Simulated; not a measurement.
**PdPtS4 (P-3m1) at 3 levels of theory**

One geometry, relaxed with PBE; plane waves with PAW potentials, scalar-relativistic unless the row names spin-orbit coupling. No spin polarisation but for the spin–orbit row. Gaps are the least over mesh and band path; pressure is positive in compression, and isn't given for hybrids.

```cif
data_structure
_symmetry_space_group_name_H-M 'P 1'
_symmetry_Int_Tables_number 1
_cell_length_a 3.5669
_cell_length_b 3.5669
_cell_length_c 12.8911
_cell_angle_alpha 90.000
_cell_angle_beta 90.000
_cell_angle_gamma 120.000
_cell_volume 142.04
loop_
_atom_site_label
_atom_site_type_symbol
_atom_site_fract_x
_atom_site_fract_y
_atom_site_fract_z
_atom_site_occupancy
Pd1 Pd 0.00000 0.00000 0.00000 1
Pt1 Pt 0.00000 0.00000 0.50000 1
S1 S 0.33333 0.66667 0.09561 1
S2 S 0.33333 0.66667 0.59564 1
S3 S 0.66667 0.33333 0.40436 1
S4 S 0.66667 0.33333 0.90439 1
```

```csv
level,cutoff (eV),k mesh,gap (eV),pressure (GPa)
PBE,420,12×12×2,1.06,0.0
HSE06,420,6×6×2,1.71,-
PBE with spin-orbit coupling,420,12×12×2,1.04,0.0
```

Spin-orbit coupling matters for the bands of heavy elements and enters only rows that name it. The cell holds layers, chains or molecules and no dispersion correction was added, so their binding is poorly described.

The cell was found from a structure generator's guess, not taken from experiment.

Wall time of the runs with 6 atoms in the input, where recorded: PBE cell relaxation, 88 s; PBE single point, 1.7 min; PBE single point with spin-orbit coupling, 2.9 min; HSE06 single point, 18 min. They ran on one thread of Intel Xeon Platinum 8488C (Sapphire Rapids). This isn't a like-for-like benchmark. The hosts were shared with other jobs. The program was a development build.
